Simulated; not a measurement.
An input (plane waves, PAW) for AlB2-type GdB2 that has something wrong with it:

```yaml
crystal:
  lattice:
    - [3.292066544666, -2.886753358439e-11, 0.0]
    - [-1.646033272308, 2.851013258644, 0.0]
    - [0.0, 0.0, 3.9771233378]
  atoms:
    - { symbol: Gd, position: [0.0, 0.0, 0.0], spin: 7.0 }
    - { symbol: B, position: [0.3333333333333, 0.6666666666667, 0.5] }
    - { symbol: B, position: [0.6666666666667, 0.3333333333333, 0.5] }
basis:
  ecutwfc: 500
  ecutrho_ratio: 4
kpoints:
  mp_grid: { grid: [12, 12, 8] }
hamiltonian:
  xc: r2scan
scf:
  occupations: { method: fermi_dirac, width: 0.3 }
  n_extra_bands: 0
  max_iter: 75
output:
  forces: true
  stress: true
magnetization:
  spin_polarized: true
```

Launched as:
```sh
dft run input.yaml --threads 2 --pin off --max-ram 3072MiB --backend cpu --events-out ev --progress --plain --runs-dir out
```

Task: What is wrong with it?

Result: Too few bands. Against the sound input: scf.n_extra_bands: 0; scf.occupations: {"method": "gaussian", "width": 0.05} → {"method": "fermi_dirac", "width": 0.3} (the cap on iterations is only a precaution).

What the program printed:

```
Error: inconsistent input (scf.n_extra_bands): n_bands = 12 cannot host the net starting moment |Σ_I m_I| = 7.0000 μB: with N_el = 24 the majority spin channel must hold (N_el + |M|)/2 = 15.5000 electrons at no more than one per band — at least 16 bands (12 bands cap the reachable moment at 2·n_bands − N_el = 0.0000 μB); raise scf.n_extra_bands until at least 16 bands are solved (omitted, it auto-derives to 21)
```

The input was refused before any iteration. Run time: 0.27 s on 2 threads of Intel(R) Xeon(R) Platinum 8175M CPU @ 2.50GHz (Skylake/Cascade Lake), with other jobs on the host, peak memory 0.11 GiB. The run before the change (r²SCAN, 500 eV, 12×12×8 mesh) gave:

```tsv
run	P (GPa)	gap on the mesh (eV)	cell moment (μB)	largest force component (eV/Å)
sound	0.0	metal	7.44	0.000
```

The two runs also differ in their start: the sound one had the moments 7.82, 0.00, 0.00 μB typed, and went on from the state of an earlier run.

The compound is reported in the structure type of the start.

Of that run: Without a U the 4f levels of Gd lie too near the Fermi level, so their share of the states there, and what hangs on it, is overstated. The run wasn't fully tested for a lower electronic state.
